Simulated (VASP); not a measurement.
# SnSe (Fm-3m) in VASP: settings compared

Aim: see how the results for SnSe move with the level of theory and the settings. Levels: PBEsol, r2SCAN, TB-mBJ. Tasks: band structure.

Everything below comes from runs of VASP 6.6.1. Logs are shortened: lines on timing, memory, paths and dates and some standing lists are left out, and cuts for length are marked.

## Step 1: The structure

The structure is cubic, space group Fm-3m (No. 225). The conventional cell has a = 5.952 Å, b = 5.952 Å, c = 5.952 Å, α = 90.00°, β = 90.00°, γ = 90.00°. Sn (site symmetry m-3m) has 6 Se at 2.98 Å as nearest neighbours. Se (site symmetry m-3m) has 6 Sn at 2.98 Å as nearest neighbours.

The cell was built by a generator and needn't be a form met in nature.

## Step 2: Band structure, PBEsol, spin-orbit coupling, no magnetisation

Contents of INCAR:

```
  ALGO = Normal
  EDIFF = 1E-6
  ENCUT = 520
  GGA = PS
  GGA_COMPAT = F
  ISIF = 2
  ISMEAR = 0
  LASPH = T
  LCHARG = F
  LORBIT = 11
  LREAL = F
  LSORBIT = T
  LWAVE = F
  MAGMOM = 0 0 0 0 0 0
  NBANDS = 34
  NELM = 80
  PREC = Accurate
  SIGMA = 0.03
```

Contents of KPOINTS:

```
k-points
0
Gamma
  6 6 6
```

Contents of POSCAR:

```
SnSe                                    
1.0
    0.0000000000      2.9758393126      2.9758393126
    2.9758393126      0.0000000000      2.9758393126
    2.9758393126      2.9758393126      0.0000000000
  Sn              Se            
     1     1
Direct
     0.0000000000000000    0.0000000000000000    0.0000000000000000
     0.5000000000000000    0.5000000000000000    0.5000000000000000
```

Contents of KPOINTS_OPT:

```
explicit points
159
Reciprocal
 0.0000000000  0.0000000000  0.0000000000 1
 0.0357142857  0.0000000000  0.0357142857 1
 0.0714285714  0.0000000000  0.0714285714 1
 0.1071428571  0.0000000000  0.1071428571 1
 0.1428571429  0.0000000000  0.1428571429 1
 0.1785714286  0.0000000000  0.1785714286 1
[... 151 lines left out ...]
 0.4250000000  0.0000000000  0.4250000000 1
 0.4500000000  0.0000000000  0.4500000000 1
```

Potentials or basis: VASP PAW PBE potentials, release 64 (Sn_d, Se).

On the command line:

```
$ cat potpaw_PBE.64/Sn_d/POTCAR potpaw_PBE.64/Se/POTCAR > POTCAR
$ mpirun -np 1 vasp_ncl > vasp.out
```

OUTCAR:

```text
EDIFF = 1E-6
   ENCUT = 520
   GGA = PS
   ISIF = 2
   ISMEAR = 0
   LASPH = T
   LORBIT = 11
   LREAL = F
   LSORBIT = T
   NELM = 80
   PREC = Accurate

 ion  position               nearest neighbor table
   1  0.000  0.000  0.000-   2 2.98   2 2.98   2 2.98   2 2.98   2 2.98   2 2.98
   2  0.500  0.500  0.500-   1 2.98   1 2.98   1 2.98   1 2.98   1 2.98   1 2.98

  LATTYP: Found a face centered cubic cell.
 ALAT       =     5.9516786252

  Lattice vectors:

 A1 = (   0.0000000000,   2.9758393126,   2.9758393126)
 A2 = (   2.9758393126,   0.0000000000,   2.9758393126)
 A3 = (   2.9758393126,   2.9758393126,   0.0000000000)

Analysis of symmetry for initial positions (statically):
=====================================================================
 Subroutine PRICEL returns:
 Original cell was already a primitive cell.

 Routine SETGRP: Setting up the symmetry group for a
 face centered cubic supercell.

 Subroutine GETGRP returns: Found 48 space group operations
 (whereof 48 operations were pure point group operations)
 out of a pool of 48 trial point group operations.

The static configuration has the point symmetry O_h .

Analysis of symmetry for dynamics (positions and initial velocities):
=====================================================================
 Subroutine PRICEL returns:
 Original cell was already a primitive cell.

 Routine SETGRP: Setting up the symmetry group for a
 face centered cubic supercell.

 Subroutine GETGRP returns: Found 48 space group operations
 (whereof 48 operations were pure point group operations)
 out of a pool of 48 trial point group operations.

The dynamic configuration has the point symmetry O_h .

Analysis of structural, dynamic, and magnetic symmetry:
=====================================================================
 Subroutine PRICEL returns:
 Original cell was already a primitive cell.

 Routine SETGRP: Setting up the symmetry group for a
 face centered cubic supercell.

 Subroutine GETGRP returns: Found 48 space group operations
 (whereof 48 operations were pure point group operations)
 out of a pool of 48 trial point group operations.

The overall configuration has the point symmetry O_h .

 Subroutine INISYM returns: Found 48 space group operations
 (whereof 48 operations are pure point group operations),
 and found     1 'primitive' translations

----------------------------------------------------------------------------------------

                                     Primitive cell

  volume of cell :      52.7058

  direct lattice vectors                    reciprocal lattice vectors
     0.000000000  2.975839313  2.975839313    -0.168019825  0.168019825  0.168019825
     2.975839313  0.000000000  2.975839313     0.168019825 -0.168019825  0.168019825
     2.975839313  2.975839313  0.000000000     0.168019825  0.168019825 -0.168019825

  length of vectors
     4.208472315  4.208472315  4.208472315     0.291018873  0.291018873  0.291018873

  position of ions in fractional coordinates (direct lattice)
     0.000000000  0.000000000  0.000000000
     0.500000000  0.500000000  0.500000000

  ion indices of the primitive-cell ions
   primitive index   ion index
                 1           1
                 2           2

----------------------------------------------------------------------------------------

 KPOINTS: k-points

Automatic generation of k-mesh.
 Grid dimensions read from file:
 generate k-points for:    6    6    6

 Generating k-lattice:

[... 67 lines left out ...]
   ISMEAR =     0;   SIGMA  =   0.03  broadening in eV -4-tet -1-fermi 0-gaus
   EFERMI_NEDOS =   21; number of points for ismear=-14 and -15
   IALGO  =     38    algorithm
   IMIX   =      4    mixing-type and parameters
     AMIX     =   0.40;   BMIX     =  1.00
     AMIX_MAG =   1.60;   BMIX_MAG =  1.00
  volume/ion in A,a.u.               =      26.35       177.84
  Fermi-wavevector in a.u.,A,eV,Ry     =   1.185219  2.239740 19.112711  1.404745
  Thomas-Fermi vector in A             =   2.321417
   LORBIT       =     11    0 simple, 1 ext, 2 COOP (PROOUT), +10 PAW based schemes
   GGA     = PS    functional components
   LHFCALC =     F    Hartree Fock is set to
   AEXX    =    0.0000 exact exchange contribution
   IVDW    =     0    specifies the selected vdW correction
   LEPSILON=     F    determine dielectric tensor
   LRPA    =     F    only Hartree local field effects (RPA)
 Gauss-broadening in eV      SIGMA  =   0.03
  energy-cutoff  :      520.00
  volume of cell :       52.71
 maximum number of plane-waves:      2870
   NGX = 15   NGY = 15   NGZ = 15

 number of electron      20.0000007 magnetization      -0.0000000     -0.0000000      0.0000000

 number of electron      20.0000007 magnetization       0.0000000      0.0000000     -0.0000000

 number of electron      20.0000007 magnetization      -0.0000000     -0.0000000     -0.0000000

 number of electron      20.0000007 magnetization       0.0000000      0.0000000      0.0000000

 Free energy of the ion-electron system (eV)
  ---------------------------------------------------
  ext. energy  EPLUGINS =         0.00000000
  ---------------------------------------------------
  free energy    TOTEN  =        -9.07356545 eV

  energy without entropy =       -9.07356545  energy(sigma->0) =       -9.07356545

 E-fermi :   5.8088     XC(G=0):  -9.9364

 val. band max:        5.6699869028   @ k =   0.5000   0.0000   0.0000
 cond. band min:       6.5164654477   @ k =   0.5000   0.0000   0.0000
 fundamental gap:      0.8464785449
 Fermi energy:         5.8087548600

 k-point     1 :       0.0000    0.0000    0.0000
  band No.  band energies     occupation
      1     -16.2728      1.00000
      2     -16.2728      1.00000
      3     -16.2728      1.00000
      4     -16.2728      1.00000
      5     -15.2397      1.00000
      6     -15.2397      1.00000
[... 549 lines left out ...]
     31      17.1452      0.00000
     32      17.1452      0.00000
 [bands above 32 left out]

------------------------ aborting loop because EDIFF is reached ----------------------------------------

  FORCE on cell =-STRESS in cart. coord.  units (eV):
  Direction    XX          YY          ZZ          XY          YZ          ZX
  --------------------------------------------------------------------------------------
  -------------------------------------------------------------------------------------
  Total       -0.1722472     -0.1722472     -0.1722472      0.0000000      0.0000000      0.0000000
  in kB       -5.2360575     -5.2360575     -5.2360575      0.0000000      0.0000000      0.0000000
  external PRESSURE =      -5.2360575 kB  Pullay stress =       0.0000000 kB

 VOLUME and BASIS-vectors are now :
 -----------------------------------------------------------------------------
  energy-cutoff  :      520.00
  volume of cell :       52.71
      direct lattice vectors                 reciprocal lattice vectors
     0.000000000  2.975839313  2.975839313    -0.168019825  0.168019825  0.168019825
     2.975839313  0.000000000  2.975839313     0.168019825 -0.168019825  0.168019825
     2.975839313  2.975839313  0.000000000     0.168019825  0.168019825 -0.168019825

 POSITION                                       TOTAL-FORCE (eV/Angst)
 -----------------------------------------------------------------------------------
      0.00000      0.00000      0.00000         0.000000      0.000000      0.000000
      2.97584      2.97584      2.97584        -0.000000     -0.000000     -0.000000
 -----------------------------------------------------------------------------------
    total drift:                                0.000000     -0.000000     -0.000000

  FREE ENERGIE OF THE ION-ELECTRON SYSTEM (eV)
  ---------------------------------------------------
  free  energy   TOTEN  =        -9.0735654451 eV

  energy  without entropy=       -9.0735654451  energy(sigma->0) =       -9.07356545

 Spin-Orbit-Coupling matrix elements

 Ion:    1  E_soc:     -0.0901197
 l=   1
     0.0000000    -0.0088545    -0.0088545
    -0.0088545     0.0000000    -0.0088545
    -0.0088545    -0.0088545     0.0000000
 l=   2
     0.0000000    -0.0012303     0.0000000    -0.0012303    -0.0049352
    -0.0012303     0.0000000    -0.0037014    -0.0012303    -0.0012338
     0.0000000    -0.0037014     0.0000000    -0.0037014     0.0000000
    -0.0012303    -0.0012303    -0.0037014     0.0000000    -0.0012338
    -0.0049352    -0.0012338     0.0000000    -0.0012338     0.0000000
 l=   3
     0.0000000     0.0000000     0.0000000     0.0000000     0.0000000     0.0000000     0.0000000
     0.0000000     0.0000000     0.0000000     0.0000000     0.0000000     0.0000000     0.0000000
     0.0000000     0.0000000     0.0000000     0.0000000     0.0000000     0.0000000     0.0000000
     0.0000000     0.0000000     0.0000000     0.0000000     0.0000000     0.0000000     0.0000000
     0.0000000     0.0000000     0.0000000     0.0000000     0.0000000     0.0000000     0.0000000
     0.0000000     0.0000000     0.0000000     0.0000000     0.0000000     0.0000000     0.0000000
     0.0000000     0.0000000     0.0000000     0.0000000     0.0000000     0.0000000     0.0000000

 Ion:    2  E_soc:     -0.0421132
 l=   1
     0.0000000    -0.0070292    -0.0070292
    -0.0070292     0.0000000    -0.0070292
    -0.0070292    -0.0070292     0.0000000
 l=   2
     0.0000000    -0.0000019     0.0000000    -0.0000019     0.0000123
    -0.0000019     0.0000000     0.0000092    -0.0000019     0.0000031
     0.0000000     0.0000092     0.0000000     0.0000092     0.0000000
    -0.0000019    -0.0000019     0.0000092     0.0000000     0.0000031
     0.0000123     0.0000031     0.0000000     0.0000031     0.0000000
 l=   3
     0.0000000     0.0000000     0.0000000     0.0000000     0.0000000     0.0000000     0.0000000
     0.0000000     0.0000000     0.0000000     0.0000000     0.0000000     0.0000000     0.0000000
     0.0000000     0.0000000     0.0000000     0.0000000     0.0000000     0.0000000     0.0000000
     0.0000000     0.0000000     0.0000000     0.0000000     0.0000000     0.0000000     0.0000000
     0.0000000     0.0000000     0.0000000     0.0000000     0.0000000     0.0000000     0.0000000
     0.0000000     0.0000000     0.0000000     0.0000000     0.0000000     0.0000000     0.0000000
     0.0000000     0.0000000     0.0000000     0.0000000     0.0000000     0.0000000     0.0000000

 total charge

# of ion       s       p       d       tot
------------------------------------------
    1        1.368   0.707   9.996  12.070
    2        1.485   2.274   0.030   3.789
--------------------------------------------------
tot          2.853   2.981  10.025  15.859

 magnetization (x)

# of ion       s       p       d       tot
------------------------------------------
    1        0.000  -0.000   0.000  -0.000
    2        0.000   0.000   0.000   0.000
--------------------------------------------------
tot          0.000  -0.000   0.000  -0.000

 magnetization (y)

# of ion       s       p       d       tot
------------------------------------------
    1        0.000   0.000   0.000   0.000
    2       -0.000   0.000   0.000  -0.000
--------------------------------------------------
tot          0.000   0.000   0.000   0.000

 magnetization (z)

# of ion       s       p       d       tot
------------------------------------------
    1        0.000   0.000   0.000   0.000
    2       -0.000   0.000   0.000   0.000
--------------------------------------------------
tot         -0.000   0.000   0.000   0.000
```

It took 4.2 min on 1 thread of Intel Xeon Platinum 8488C (Sapphire Rapids), shared host; peak memory 0.32 GiB.

What came out:

* Free energy: -9.0736 eV
* Pressure: -0.5 GPa
* Valence electrons inside the program's atomic spheres: Sn 12.07; Se 3.79

Caveat: the PAW data sets were made with another functional, which shifts forces and pressure a little.

## Step 3: Band structure, r2SCAN

Contents of INCAR:

```
  ALGO = Normal
  EDIFF = 1E-6
  ENCUT = 520
  ISIF = 2
  ISMEAR = 0
  LASPH = T
  LCHARG = F
  LMIXTAU = T
  LREAL = F
  LWAVE = F
  METAGGA = R2SCAN
  NBANDS = 17
  NELM = 80
  PREC = Accurate
  SIGMA = 0.03
```

Contents of KPOINTS:

```
k-points
0
Gamma
  10 10 10
```

POSCAR is that of step 2.

KPOINTS_OPT is that of step 2.

Potentials or basis: VASP PAW PBE potentials, release 64 (Sn_d, Se).

On the command line:

```
$ cat potpaw_PBE.64/Sn_d/POTCAR potpaw_PBE.64/Se/POTCAR > POTCAR
$ mpirun -np 1 vasp_std > vasp.out
```

It took 3.6 min on 1 thread of Intel Xeon Platinum 8488C (Sapphire Rapids), shared host; peak memory 0.22 GiB.

The run converged. Its results:

* Free energy: -39.8636 eV
* Pressure: 1.9 GPa
* Band gap along the path: 0.17 eV, indirect (least direct gap 0.22 eV)

Levels at the corners of the path, in eV from the valence-band top:
```
point  band 7  band 8  band 9  band 10  band 11  band 12  band 13  band 14
    Γ   -5.19   -2.80   -2.80    -2.80     4.44     4.44     4.44     5.94
    X   -6.42   -6.26   -4.33    -4.33     2.94     5.61     5.61     6.34
    X   -6.42   -6.26   -4.33    -4.33     2.94     5.61     5.61     6.34
    W   -7.52   -5.45   -5.45    -1.16     1.41     4.89     4.89     7.51
    W   -7.52   -5.45   -5.45    -1.16     1.41     4.89     4.89     7.51
    K   -7.65   -5.82   -3.82    -2.90     3.30     3.63     5.41     5.59
    K   -7.65   -5.82   -3.82    -2.90     3.30     3.63     5.41     5.59
    Γ   -5.19   -2.80   -2.80    -2.80     4.44     4.44     4.44     5.94
    Γ   -5.19   -2.80   -2.80    -2.80     4.44     4.44     4.44     5.94
    L   -8.82   -2.52   -2.52    -0.08     0.54     1.05     1.05     8.61
    L   -8.82   -2.52   -2.52    -0.08     0.54     1.05     1.05     8.61
    U   -7.65   -5.82   -3.82    -2.90     3.30     3.63     5.41     5.59
    U   -7.65   -5.82   -3.82    -2.90     3.30     3.63     5.41     5.59
    W   -7.52   -5.45   -5.45    -1.16     1.41     4.89     4.89     7.51
    W   -7.52   -5.45   -5.45    -1.16     1.41     4.89     4.89     7.51
    L   -8.82   -2.52   -2.52    -0.08     0.54     1.05     1.05     8.61
    L   -8.82   -2.52   -2.52    -0.08     0.54     1.05     1.05     8.61
    K   -7.65   -5.82   -3.82    -2.90     3.30     3.63     5.41     5.59
    U   -7.65   -5.82   -3.82    -2.90     3.30     3.63     5.41     5.59
    X   -6.42   -6.26   -4.33    -4.33     2.94     5.61     5.61     6.34
```

Caveat: the PAW data sets were made with another functional, which shifts forces and pressure a little; spin-orbit coupling is left out, which moves the levels of the heavy elements.

## Step 4: Band structure, TB-mBJ

POSCAR is that of step 3.

Contents of INCAR.step1:

```
  ALGO = Normal
  EDIFF = 1E-5
  ENCUT = 520
  GGA = PE
  ISIF = 2
  ISMEAR = 0
  LASPH = T
  LCHARG = F
  LREAL = F
  LWAVE = T
  NBANDS = 17
  NELM = 80
  PREC = Accurate
  SIGMA = 0.03
```

Contents of INCAR.step2:

```
  ALGO = Normal
  EDIFF = 1E-6
  ENCUT = 520
  ISIF = 2
  ISMEAR = 0
  ISTART = 1
  LASPH = T
  LCHARG = F
  LREAL = F
  LWAVE = F
  METAGGA = MBJ
  NBANDS = 17
  NELM = 80
  PREC = Accurate
  SIGMA = 0.03
```

KPOINTS is that of step 3.

KPOINTS_OPT is that of step 3.

On the command line:

```
$ cat potpaw_PBE.64/Sn_d/POTCAR potpaw_PBE.64/Se/POTCAR > POTCAR
$ cp INCAR.step1 INCAR
$ mpirun -np 1 vasp_std > vasp.out
$ cp INCAR.step2 INCAR
$ mpirun -np 1 vasp_std > vasp.out
```

Wall time 2.4 min (1 thread of Intel Xeon Platinum 8488C (Sapphire Rapids), shared host); peak memory 0.21 GiB.

The run converged. Its results:

| Quantity | Value |
| --- | --- |
| Band gap on the k mesh | 0.37 eV, direct |
| Band gap along the path | 0.08 eV, direct |

Levels at the corners of the path, in eV from the valence-band top:
```csv
point,band 6,band 7,band 8,band 9,band 10,band 11,band 12,band 13,band 14,band 15
Γ,-14.61,-5.08,-2.98,-2.98,-2.98,4.26,4.26,4.27,5.48,5.48
X,-13.35,-6.24,-6.15,-4.38,-4.38,2.80,5.32,5.32,6.01,9.73
X,-13.35,-6.24,-6.15,-4.38,-4.38,2.80,5.32,5.32,6.01,9.73
W,-13.32,-7.32,-5.40,-5.40,-1.41,1.31,4.58,4.58,7.16,7.16
W,-13.32,-7.32,-5.40,-5.40,-1.41,1.31,4.58,4.58,7.16,7.16
K,-13.35,-7.44,-5.75,-3.91,-2.95,3.06,3.36,5.16,5.26,9.49
K,-13.35,-7.44,-5.75,-3.91,-2.95,3.06,3.36,5.16,5.26,9.49
Γ,-14.61,-5.08,-2.98,-2.98,-2.98,4.26,4.26,4.27,5.48,5.48
Γ,-14.61,-5.08,-2.98,-2.98,-2.98,4.26,4.26,4.27,5.48,5.48
L,-13.65,-8.57,-2.74,-2.74,-0.06,0.30,0.94,0.94,8.46,9.56
L,-13.65,-8.57,-2.74,-2.74,-0.06,0.30,0.94,0.94,8.46,9.56
U,-13.35,-7.44,-5.75,-3.91,-2.95,3.06,3.36,5.16,5.26,9.49
U,-13.35,-7.44,-5.75,-3.91,-2.95,3.06,3.36,5.16,5.26,9.49
W,-13.32,-7.32,-5.40,-5.40,-1.41,1.31,4.58,4.58,7.16,7.16
W,-13.32,-7.32,-5.40,-5.40,-1.41,1.31,4.58,4.58,7.16,7.16
L,-13.65,-8.57,-2.74,-2.74,-0.06,0.30,0.94,0.94,8.46,9.56
L,-13.65,-8.57,-2.74,-2.74,-0.06,0.30,0.94,0.94,8.46,9.56
K,-13.35,-7.44,-5.75,-3.91,-2.95,3.06,3.36,5.16,5.26,9.49
U,-13.35,-7.44,-5.75,-3.91,-2.95,3.06,3.36,5.16,5.26,9.49
X,-13.35,-6.24,-6.15,-4.38,-4.38,2.80,5.32,5.32,6.01,9.73
```

Caveat: the PAW data sets were made with another functional, which shifts forces and pressure a little; spin-orbit coupling is left out, which moves the levels of the heavy elements; the mesh misses the band edges, which the band path finds closer together.

## Step 5: Overview

```csv
level,spin,k mesh,pressure (GPa)
PBEsol,"SOC, no magnetisation",6 × 6 × 6,-0.5
r2SCAN,off,10 × 10 × 10,1.9
TB-mBJ,off,10 × 10 × 10,-
```

Alike in all rows: task band structure; potentials or basis VASP PAW PBE potentials, release 64 (Sn_d, Se); cell as given; cutoff (eV) 520; smearing gaussian 0.03 eV.

Caveats: the PAW data sets were made with another functional, which shifts forces and pressure a little; spin-orbit coupling is left out, which moves the levels of the heavy elements (some runs); the mesh misses the band edges, which the band path finds closer together (some runs).

Total energies depend on the potentials used, so only differences within one code and one set of settings carry meaning.
